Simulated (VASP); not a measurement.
# SnS2 (R-3m) in VASP: relaxation of cell and atoms with PBE

Aim: the relaxation of cell and atoms of SnS2 with PBE.

Program: VASP 6.6.1. These are calculated values, not measurements. Logs are shortened: lines on timing, memory, paths and dates and some standing lists are left out, and cuts for length are marked.

## Step 1: The structure

It takes space group R-3m (No. 166, trigonal). The conventional cell has a = 3.703 Å, b = 3.703 Å, c = 21.095 Å, α = 90.00°, β = 90.00°, γ = 120.00°. Around Sn (site symmetry -3m) lie 6 S at 2.60 Å. S (site symmetry 3m) has 3 Sn at 2.60 Å as nearest neighbours.

The cell was built by a generator and needn't be a form met in nature.

## Step 2: Relaxation of cell and atoms, PBE

INCAR

```
PREC = Accurate
ENCUT = 600
EDIFF = 1E-6
ISMEAR = -1
SIGMA = 0.05
LREAL = False
LASPH = True
NELM = 80
ALGO = Fast
ISIF = 3
LWAVE = False
LCHARG = False
GGA = PE
IBRION = 2
NSW = 60
EDIFFG = -0.01
```

KPOINTS

```
regular mesh
0
Gamma
  8 8 8
```

POSCAR

```
SnS2
1.0
    1.8514300000      1.0689200000      7.0317000000
   -1.8514300000      1.0689200000      7.0317000000
    0.0000000000     -2.1378500000      7.0317000000
Sn S
1 2
Direct
    0.0000000000      0.0000000000      0.0000000000
    0.2632900000      0.2632900000      0.2632900000
    0.7367100000      0.7367100000      0.7367100000
```

Potentials or basis: VASP PAW PBE potentials, release 64 (Sn_d, S).

Run with:

```
$ cat potpaw_PBE.64/Sn_d/POTCAR potpaw_PBE.64/S/POTCAR > POTCAR
$ mpirun -np 1 vasp_std > vasp.out
```

OUTCAR:

```text
PREC = Accurate
   ENCUT = 600
   EDIFF = 1E-6
   ISMEAR = -1
   LREAL = False
   LASPH = True
   NELM = 80
   ISIF = 3
   GGA = PE
   IBRION = 2
   NSW = 60
   EDIFFG = -0.01

 ion  position               nearest neighbor table
   1  0.000  0.000  0.000-   3 2.60   3 2.60   2 2.60   2 2.60   3 2.60   2 2.60
   2  0.263  0.263  0.263-   1 2.60   1 2.60   1 2.60
   3  0.737  0.737  0.737-   1 2.60   1 2.60   1 2.60

  LATTYP: Found a trigonal (rhomboedric) cell.
 ALAT       =     7.3495025615
 COS(alpha) =     0.8730803991

  Lattice vectors:

 A1 = (   1.8514300000,   1.0689200000,   7.0317000000)
 A2 = (  -1.8514300000,   1.0689200000,   7.0317000000)
 A3 = (   0.0000000000,  -2.1378500000,   7.0317000000)

Analysis of symmetry for initial positions (statically):
=====================================================================
 Subroutine PRICEL returns:
 Original cell was already a primitive cell.

 Routine SETGRP: Setting up the symmetry group for a
 trigonal (rhombohedral) supercell.

 Subroutine GETGRP returns: Found 12 space group operations
 (whereof 12 operations were pure point group operations)
 out of a pool of 12 trial point group operations.

The static configuration has the point symmetry D_3d.

Analysis of symmetry for dynamics (positions and initial velocities):
=====================================================================
 Subroutine PRICEL returns:
 Original cell was already a primitive cell.

 Routine SETGRP: Setting up the symmetry group for a
 trigonal (rhombohedral) supercell.

 Subroutine GETGRP returns: Found 12 space group operations
 (whereof 12 operations were pure point group operations)
 out of a pool of 12 trial point group operations.

The dynamic configuration has the point symmetry D_3d.

 Subroutine INISYM returns: Found 12 space group operations
 (whereof 12 operations are pure point group operations),
 and found     1 'primitive' translations

----------------------------------------------------------------------------------------

                                     Primitive cell

  volume of cell :      83.4960

  direct lattice vectors                    reciprocal lattice vectors
     1.851430000  1.068920000  7.031700000     0.270061520  0.155920131  0.047404447
    -1.851430000  1.068920000  7.031700000    -0.270061520  0.155920131  0.047404447
[... 99 lines left out ...]
   NUPDOWN=      -1.0000    fix difference up-down
   EMIN   =  10.00;   EMAX   =-10.00  energy-range for DOS
   EFERMI =   0.00;   METHOD = LEGACY
   ISMEAR =    -1;   SIGMA  =   0.05  broadening in eV -4-tet -1-fermi 0-gaus
   EFERMI_NEDOS =   21; number of points for ismear=-14 and -15
   IALGO  =     68    algorithm
   IMIX   =      4    mixing-type and parameters
     AMIX     =   0.40;   BMIX     =  1.00
     AMIX_MAG =   1.60;   BMIX_MAG =  1.00
  volume/ion in A,a.u.               =      27.83       187.82
  Fermi-wavevector in a.u.,A,eV,Ry     =   1.109628  2.096893 16.752509  1.231275
  Thomas-Fermi vector in A             =   2.246170
   LORBIT       =      0    0 simple, 1 ext, 2 COOP (PROOUT), +10 PAW based schemes
   GGA     = PE    functional components
   LHFCALC =     F    Hartree Fock is set to
   AEXX    =    0.0000 exact exchange contribution
   IVDW    =     0    specifies the selected vdW correction
   LEPSILON=     F    determine dielectric tensor
   LRPA    =     F    only Hartree local field effects (RPA)
 conjugate gradient relaxation of ions
 non-spin polarized calculation
 RMM-DIIS sequential band-by-band and
  energy-cutoff  :      600.00
  volume of cell :       83.50
 maximum number of plane-waves:      2813
   NGX = 29   NGY = 29   NGZ = 29

--------------------------------------- Ionic step        1  -------------------------------------------

 number of electron      25.9999999 magnetization

 Free energy of the ion-electron system (eV)
  ---------------------------------------------------
  ext. energy  EPLUGINS =         0.00000000
  ---------------------------------------------------
  free energy    TOTEN  =       -13.22229690 eV

  energy without entropy =      -13.22229684  energy(sigma->0) =      -13.22229687

------------------------ aborting loop because EDIFF is reached ----------------------------------------

  FORCE on cell =-STRESS in cart. coord.  units (eV):
  Direction    XX          YY          ZZ          XY          YZ          ZX
  --------------------------------------------------------------------------------------
  -------------------------------------------------------------------------------------
  Total       -0.0382376     -0.0382376     -0.0138697      0.0000000      0.0000000      0.0000000
  in kB       -0.7337296     -0.7337292     -0.2661408      0.0000000      0.0000001      0.0000000
  external PRESSURE =      -0.5778666 kB  Pullay stress =       0.0000000 kB
[... 61 lines left out ...]
--------------------------------------- Ionic step        3  -------------------------------------------

 number of electron      25.9999999 magnetization

 Free energy of the ion-electron system (eV)
  ---------------------------------------------------
  ext. energy  EPLUGINS =         0.00000000
  ---------------------------------------------------
  free energy    TOTEN  =       -13.22231512 eV

  energy without entropy =      -13.22231506  energy(sigma->0) =      -13.22231509

 E-fermi :   3.1841     XC(G=0):  -8.4006

 val. band max:        2.3973512156   @ k =   0.3750   0.3750   0.2500
 cond. band min:       3.8672601359   @ k =   0.5000   0.5000   0.0000
 fundamental gap:      1.4699089203
 Fermi energy:         3.1841315234

 k-point     1 :       0.0000    0.0000    0.0000
  band No.  band energies     occupation
      1     -18.3414      2.00000
      2     -18.3414      2.00000
      3     -18.3073      2.00000
      4     -18.2833      2.00000
      5     -18.2833      2.00000
      6     -10.8619      2.00000
[... 457 lines left out ...]
      4     -18.2816      2.00000
      5     -18.2756      2.00000
      6     -10.2208      2.00000
[... 9 lines left out ...]
     16       8.7842      0.00000
     17       8.9460      0.00000

 [... further k-points ...]

------------------------ aborting loop because EDIFF is reached ----------------------------------------

  FORCE on cell =-STRESS in cart. coord.  units (eV):
  Direction    XX          YY          ZZ          XY          YZ          ZX
  --------------------------------------------------------------------------------------
  -------------------------------------------------------------------------------------
  Total       -0.0039015     -0.0039015      0.0145718      0.0000000     -0.0000000      0.0000000
  in kB       -0.0749342     -0.0749342      0.2798738      0.0000000     -0.0000001      0.0000000
  external PRESSURE =       0.0433351 kB  Pullay stress =       0.0000000 kB
[... 18 lines left out ...]
  FREE ENERGIE OF THE ION-ELECTRON SYSTEM (eV)
  ---------------------------------------------------
  free  energy   TOTEN  =       -13.2223151182 eV

  energy  without entropy=      -13.2223150617  energy(sigma->0) =      -13.22231509

 reached required accuracy - stopping structural energy minimisation
```

OSZICAR:

```text
N       E                     dE             d eps       ncg     rms          rms(c)
DAV:   1     0.215019150537E+03    0.21502E+03   -0.13486E+04  2218   0.187E+03
DAV:   2     0.113574642370E+02   -0.20366E+03   -0.20028E+03  2446   0.414E+02
DAV:   3    -0.129151529969E+02   -0.24273E+02   -0.23582E+02  2769   0.131E+02
DAV:   4    -0.137220348096E+02   -0.80688E+00   -0.80609E+00  2916   0.255E+01
[... 20 lines left out ...]
       N       E                     dE             d eps       ncg     rms          rms(c)
DAV:   1    -0.132223615718E+02   -0.52896E-04   -0.11883E-03  2894   0.545E-01    0.461E-02
RMM:   2    -0.132223260490E+02    0.35523E-04   -0.68462E-05  2436   0.107E-01    0.206E-02
RMM:   3    -0.132223159113E+02    0.10138E-04   -0.40134E-05  2312   0.733E-02    0.440E-03
RMM:   4    -0.132223151182E+02    0.79317E-06   -0.44945E-06  2111   0.195E-02
   3 F= -.13222315E+02 E0= -.13222315E+02  d E =-.182227E-04
```

It took 6.3 min on 1 thread of AMD EPYC 9R45 (Zen 5), shared host; peak memory 0.54 GiB.

What came out:

* Free energy: -13.2223 eV
* Relaxed volume: 27.81 Å³/atom
* Relaxed cell: a = 7.348 Å, b = 7.348 Å, c = 7.348 Å, α = 29.17°, β = 29.17°, γ = 29.17°
* Space group after relaxing (to 0.05 Å): R-3m (No. 166)
* Energy gained by relaxing: 0.0 meV/atom
* Ionic steps: 3
* Pressure after relaxing: 0.0 GPa
* Largest force after relaxing: 0.004 eV/Å
* Band gap on the k mesh: 1.47 eV, indirect (least direct gap 1.69 eV)

Forces on the atoms (eV/Å):
```
Sn   0.000  0.000  0.000
S    0.000  0.000 -0.004
S    0.000  0.000  0.004
```

Final structure:
```cif
data_structure
_symmetry_space_group_name_H-M 'P 1'
_symmetry_Int_Tables_number 1
_cell_length_a 7.3483
_cell_length_b 7.3483
_cell_length_c 7.3483
_cell_angle_alpha 29.175
_cell_angle_beta 29.175
_cell_angle_gamma 29.175
_cell_volume 83.42
loop_
_atom_site_label
_atom_site_type_symbol
_atom_site_fract_x
_atom_site_fract_y
_atom_site_fract_z
_atom_site_occupancy
Sn1 Sn 0.00000 0.00000 0.00000 1
S1 S 0.26330 0.26330 0.26330 1
S2 S 0.73670 0.73670 0.73670 1
```

Levels at points of the mesh, in eV from the valence-band top:
```
           k point  band 9  band 10  band 11  band 12  band 13  band 14  band 15  band 16  band 17
(0.00, 0.00, 0.00)   -0.47    -0.47    -0.45    -0.12    -0.12     2.08     3.79     5.40     5.40
(0.50, 0.00, 0.00)   -4.14    -2.17    -1.96    -0.59    -0.26     1.66     4.85     6.64     6.71
(0.50, 0.50, 0.00)   -4.20    -2.19    -1.90    -0.31    -0.22     1.47     4.69     6.18     6.39
(0.50, 0.50, 0.50)   -1.04    -0.48    -0.48    -0.10    -0.10     2.61     3.80     5.41     5.41
```

Caveat: spin-orbit coupling is left out, which moves the levels of the heavy elements. A k mesh can miss the band edges.

## Step 3: For comparison

An earlier run on the cell as given: functional PBE; potentials or basis VASP PAW PBE potentials, release 64 (Sn_d, S); cutoff 520 eV; k mesh 8 × 8 × 8; occupations fermi-dirac, width 0.05 eV; no spin polarisation.

* Pressure: -0.1 GPa
* Largest force: 0.005 eV/Å
* Band gap on the k mesh: 1.47 eV, indirect (least direct gap 1.69 eV)
